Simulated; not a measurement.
Molecular dynamics on a 1×1×1 supercell (4 atoms) of CdCAs₂ (ordering on zincblende), relaxed with r2SCAN. Forces come from PBE in a PAW code: Langevin thermostat and barostat (NPT), 2200 K, steps of 1.5 fs. Classical nuclei, no spin polarisation; a few dozen steps show the first response, not equilibrium. The structure comes from a prototype and may be hypothetical.

```yaml
crystal:
  lattice:
    - [1.5183411176, 0.876614653, 9.2838276052]
    - [-1.5183411176, 0.876614653, 9.2838276052]
    - [0.0, -1.7532293059, 9.2838276052]
  atoms:
    - { symbol: Cd, position: [0.9735878035, -0.0264121965, -0.0264121965] }
    - { symbol: C, position: [0.493581991, 0.493581991, 0.493581991] }
    - { symbol: As, position: [0.4227695777, 0.4227695777, 0.4227695777] }
    - { symbol: As, position: [0.8600606279, 0.8600606279, 0.8600606279] }
kpoints:
  mp_grid: { grid: [6, 6, 6] }
hamiltonian:
  xc: pbe
scf:
  occupations: { method: fermi_dirac, width: 0.19 }
md:
  ensemble: npt_langevin
  temperature: 2200
  timestep: 1.5
  n_steps: 30
  initial_velocities: maxwell_boltzmann
  seed: 4109
```

Command: `dft run input.yaml --threads 4 --pin off --max-ram 3686MiB --backend cpu --events-out ev --progress --plain --runs-dir out`. It took 5.2 min on 4 threads of Arm Neoverse N1 (shared host), load about 0.9 per core; peak host memory 0.69 GiB.

| step | t (fs) | T (K) | free energy F from step 0 (meV/atom) | kinetic energy (meV/atom) | pressure (GPa) | volume (Å³/atom) | largest force (eV/Å) |
| --- | --- | --- | --- | --- | --- | --- | --- |
| 0 | 0 | 1650 | 0.0 | 213.3 | 3.64 | 18.54 | 0.34 |
| 1 | 1.5 | 1627 | 2.4 | 210.3 | 3.83 | 18.53 | 0.62 |
| 2 | 3 | 1554 | 8.2 | 200.8 | 4.03 | 18.53 | 1.01 |
| 3 | 4.5 | 1823 | 17.4 | 235.6 | 4.55 | 18.53 | 1.48 |
| 4 | 6 | 1785 | 28.5 | 230.7 | 4.89 | 18.52 | 1.92 |
| 5 | 7.5 | 1729 | 36.7 | 223.5 | 5.16 | 18.52 | 2.20 |
| 6 | 9 | 1706 | 41.3 | 220.5 | 5.35 | 18.51 | 2.35 |
| 7 | 10.5 | 1544 | 42.6 | 199.6 | 5.37 | 18.50 | 2.34 |
| 8 | 12 | 1623 | 42.2 | 209.9 | 5.55 | 18.47 | 2.25 |
| 9 | 13.5 | 1786 | 42.4 | 230.8 | 5.87 | 18.43 | 2.15 |
| 10 | 15 | 1914 | 43.7 | 247.4 | 6.16 | 18.39 | 2.08 |
| 11 | 16.5 | 1845 | 44.1 | 238.5 | 6.19 | 18.36 | 1.94 |
| 12 | 18 | 1667 | 43.2 | 215.4 | 6.08 | 18.34 | 1.75 |
| 13 | 19.5 | 1727 | 42.7 | 223.3 | 6.13 | 18.32 | 1.59 |
| 14 | 21 | 1843 | 43.0 | 238.2 | 6.19 | 18.30 | 1.42 |
| 15 | 22.5 | 1943 | 43.5 | 251.2 | 6.21 | 18.28 | 1.24 |
| 16 | 24 | 1947 | 44.0 | 251.7 | 6.16 | 18.25 | 1.04 |
| 17 | 25.5 | 1999 | 45.5 | 258.4 | 6.13 | 18.23 | 1.05 |
| 18 | 27 | 1874 | 48.3 | 242.2 | 5.93 | 18.21 | 1.05 |
| 19 | 28.5 | 1642 | 52.1 | 212.2 | 5.68 | 18.19 | 1.05 |
| 20 | 30 | 1659 | 55.6 | 214.5 | 5.64 | 18.18 | 1.05 |
| 21 | 31.5 | 1708 | 58.2 | 220.7 | 5.64 | 18.17 | 1.03 |
| 22 | 33 | 1635 | 60.3 | 211.3 | 5.49 | 18.17 | 1.11 |
| 23 | 34.5 | 1479 | 62.2 | 191.1 | 5.24 | 18.18 | 1.30 |
| 24 | 36 | 1530 | 65.4 | 197.8 | 5.22 | 18.20 | 1.58 |
| 25 | 37.5 | 1379 | 69.4 | 178.3 | 5.00 | 18.23 | 1.82 |
| 26 | 39 | 1813 | 74.0 | 234.4 | 5.20 | 18.25 | 1.99 |
| 27 | 40.5 | 1687 | 77.8 | 218.1 | 4.98 | 18.27 | 2.05 |
| 28 | 42 | 1809 | 79.6 | 233.9 | 4.94 | 18.29 | 2.04 |
| 29 | 43.5 | 1793 | 79.6 | 231.7 | 4.79 | 18.31 | 1.97 |
| 30 | 45 | 1881 | 77.7 | 243.2 | 4.72 | 18.34 | 1.82 |

The temperature starts at 1650 K, is lowest at step 25 (1379 K, 37.5 fs) and ends at 1881 K. The first value is 3/4 of the setting, since velocities are drawn without the motion of the centre of mass and T is counted over all atoms.

Positions (Å) and forces (eV/Å) at step 30:
```
cell (Å): 1.513 0.873 9.251; -1.513 0.873 9.251; 0.000 -1.747 9.251
Cd   1.653   0.830   8.402    -0.057   0.025   0.069
C   -0.246   0.214  13.599    -0.983   0.593  -0.131
As  -0.220  -0.207  11.657    -0.083   0.768  -0.300
As  -0.309   0.320  23.795     1.122  -1.386   0.362
```
